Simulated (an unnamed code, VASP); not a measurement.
# One calculation of H4NF, two programs

Contents of POSCAR:

```
H4NF
1.0
    4.4360000000      0.0000000000      0.0000000000
   -2.2180000000      3.8416886912      0.0000000000
    0.0000000000      0.0000000000      7.1580000000
H N F
8 2 2
Direct
    0.3333333333      0.6666666667      0.2273010876
    0.6666666667      0.3333333333      0.7273010876
    0.4623077930      0.5376922070      0.4230887837
    0.9246155861      0.4623077930      0.9230887837
    0.4623077930      0.9246155861      0.4230887837
    0.5376922070      0.4623077930      0.9230887837
    0.0753844139      0.5376922070      0.4230887837
    0.5376922070      0.0753844139      0.9230887837
    0.3333333333      0.6666666667      0.3743216251
    0.6666666667      0.3333333333      0.8743216251
    0.3333333333      0.6666666667     -0.0023890638
    0.6666666667      0.3333333333      0.4976109362
```

File INCAR.step1:

```
ALGO     = Normal         # electronic algorithm
EDIFF    = 1E-4           # SCF threshold, eV
ENCUT    = 520            # plane-wave cutoff, eV
GGA      = PE             # functional
ISMEAR   = -1             # smearing method
LASPH    = True           # aspherical terms in the spheres
LCHARG   = False          # write CHGCAR
LREAL    = False          # projectors in reciprocal space
LWAVE    = True           # write WAVECAR
NBANDS   = 28             # bands
NELM     = 60             # most SCF steps
PREC     = Accurate       # precision mode
SIGMA    = 0.02           # smearing width, eV
```

Contents of INCAR.step2:

```
ALGO     = Normal         # electronic algorithm
EDIFF    = 1E-8           # SCF threshold, eV
ENCUT    = 520            # plane-wave cutoff, eV
ISIF     = 2              # what is computed and relaxed
ISMEAR   = -1             # smearing method
ISTART   = 1            
LASPH    = True           # aspherical terms in the spheres
LCHARG   = False          # write CHGCAR
LEFG     = True         
LMIXTAU  = True         
LREAL    = False          # projectors in reciprocal space
LWAVE    = False          # write WAVECAR
METAGGA  = R2SCAN         # meta-GGA
NBANDS   = 28             # bands
NELM     = 60             # most SCF steps
PREC     = Accurate       # precision mode
SIGMA    = 0.02           # smearing width, eV
```

Contents of KPOINTS:

```
k-points
0
Gamma
  5 5 3
```

Input for the unnamed code:

```yaml
crystal:
  lattice:
    - [4.436, 0.0, 0.0]
    - [-2.218, 3.8416886912, 0.0]
    - [0.0, 0.0, 7.158]
  atoms:
    - { symbol: H, position: [0.3333333333, 0.6666666667, 0.2273010876] }
    - { symbol: H, position: [0.6666666667, 0.3333333333, 0.7273010876] }
    - { symbol: H, position: [0.462307793, 0.537692207, 0.4230887837] }
    - { symbol: H, position: [0.9246155861, 0.462307793, 0.9230887837] }
    - { symbol: H, position: [0.462307793, 0.9246155861, 0.4230887837] }
    - { symbol: H, position: [0.537692207, 0.462307793, 0.9230887837] }
    - { symbol: H, position: [0.0753844139, 0.537692207, 0.4230887837] }
    - { symbol: H, position: [0.537692207, 0.0753844139, 0.9230887837] }
    - { symbol: "N", position: [0.3333333333, 0.6666666667, 0.3743216251] }
    - { symbol: "N", position: [0.6666666667, 0.3333333333, 0.8743216251] }
    - { symbol: F, position: [0.3333333333, 0.6666666667, -0.0023890638] }
    - { symbol: F, position: [0.6666666667, 0.3333333333, 0.4976109362] }
kpoints:
  mp_grid: { grid: [5, 5, 3] }
scf:
  occupations: { method: fermi_dirac, width: 0.02 }
hamiltonian:
  xc: r2scan
  pseudopotentials: { kind: paw }
output:
  forces: true
  stress: true
  populations: true
  efg:
    quadrupole_moments_barn: { H: 0.00285783, "N": 0.02044 }
    contact_densities: true
```

Alike in both runs: task electric field gradients; functional r2SCAN; k mesh 5 × 5 × 3; occupations fermi-dirac, width 0.02 eV; no spin polarisation.

|  | VASP | unnamed code |
| --- | --- | --- |
| version | VASP 6.6.1 | unnamed code |
| potentials or method | VASP PAW PBE potentials, release 64 (H, N, F) | plane-wave PAW, scalar-relativistic |
| plane-wave cutoff (eV) | 520 | 500 |
| valence electrons in the cell | 32 | 32 |

VASP gave:

* gap on the k mesh at the Fermi level (eV): 6.58
* pressure (GPa): -1.5
* rms of the force components (eV/Å): 0.142
* Vzz of the field gradient on the site that differs most (V/Å²): 22.6

Question: What did the unnamed code give for the same quantities?

Answer: gap on the k mesh at the Fermi level (eV): 6.58; pressure (GPa): -1.3; rms of the force components (eV/Å): 0.170; Vzz of the field gradient on the site that differs most (V/Å²): 22.2.

Atom by atom the forces differ by 0.028 eV/Å (rms over components).

Caveats: the PAW data sets were made with another functional, which shifts forces and pressure a little (VASP); an odd mesh through Γ misses points on the zone boundary, where band edges often lie. r2SCAN opens gaps a little over a GGA but as a rule still falls short of measured ones.

Run times:

- unnamed code: 10 s of wall time on 1 thread of an Intel Xeon Platinum 8488C (Sapphire Rapids), started by `dft run input.yaml --threads 1 --pin off --max-ram 2560MiB --backend cpu --events-out ev --progress --plain --runs-dir out`.

Each time is that of a single run on a host shared with other jobs, which can slow it. A time includes anything else that the run computed. The unnamed code was a development build.
